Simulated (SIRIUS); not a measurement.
TePt:

```
Pt Te
1.0
     3.55919    0.00000    0.00000
     0.00000    3.55919    0.00000
     0.00000    0.00000    3.55919
Pt Te
1 1
Direct
  0.00000 0.00000 0.00000
  0.50000 0.50000 0.50000
```

Measurements of this composition are mostly on another form, of space group No. 166.

Base run:

```yaml
Program: SIRIUS 7.10.0
Functional: N12
Potentials_or_basis: PseudoDojo 0.4.1 PBE standard (scalar relativistic)
Cutoff: 1152 eV
Density_cutoff: 4606 eV
k_mesh: 7 × 7 × 7
Occupations: fermi-dirac, width 0.05 eV
Spin: no spin polarisation
```

Its results: band gap on the k mesh none (metal or under the smearing width); pressure -13.6 GPa.

**Question.** After a change of settings the same cell gave: band gap on the k mesh none (metal or under the smearing width); pressure -7.5 GPa. Which change was it?
A. functional from N12 to BLYP; libxc names from ["XC_GGA_X_N12", "XC_GGA_C_N12"] to ["XC_GGA_X_B88", "XC_GGA_C_LYP"]
B. functional from N12 to RPBE; libxc names from ["XC_GGA_X_N12", "XC_GGA_C_N12"] to ["XC_GGA_X_RPBE", "XC_GGA_C_PBE"]
C. functional from N12 to WC; libxc names from ["XC_GGA_X_N12", "XC_GGA_C_N12"] to ["XC_GGA_X_WC", "XC_GGA_C_PBE"]
D. functional from N12 to LDA; libxc names from ["XC_GGA_X_N12", "XC_GGA_C_N12"] to ["XC_LDA_X", "XC_LDA_C_PW"]

**Answer.** B.

Caveats: the potentials were made for another functional, which shifts forces and pressure.

Runs at the PBE level aren't shown here.

Timing: 10 timed runs behind this (inputs of 2 atoms) took 52 to 58 s of wall time each (median 55 s), on one thread of Arm Neoverse V2. For example: WC single point, 52 s; BLYP single point, 54 s; LDA single point, 54 s; RPBE single point, 56 s; N12 single point, 58 s. The times give a sense of scale, and aren't a controlled comparison. The hosts were shared with other jobs.
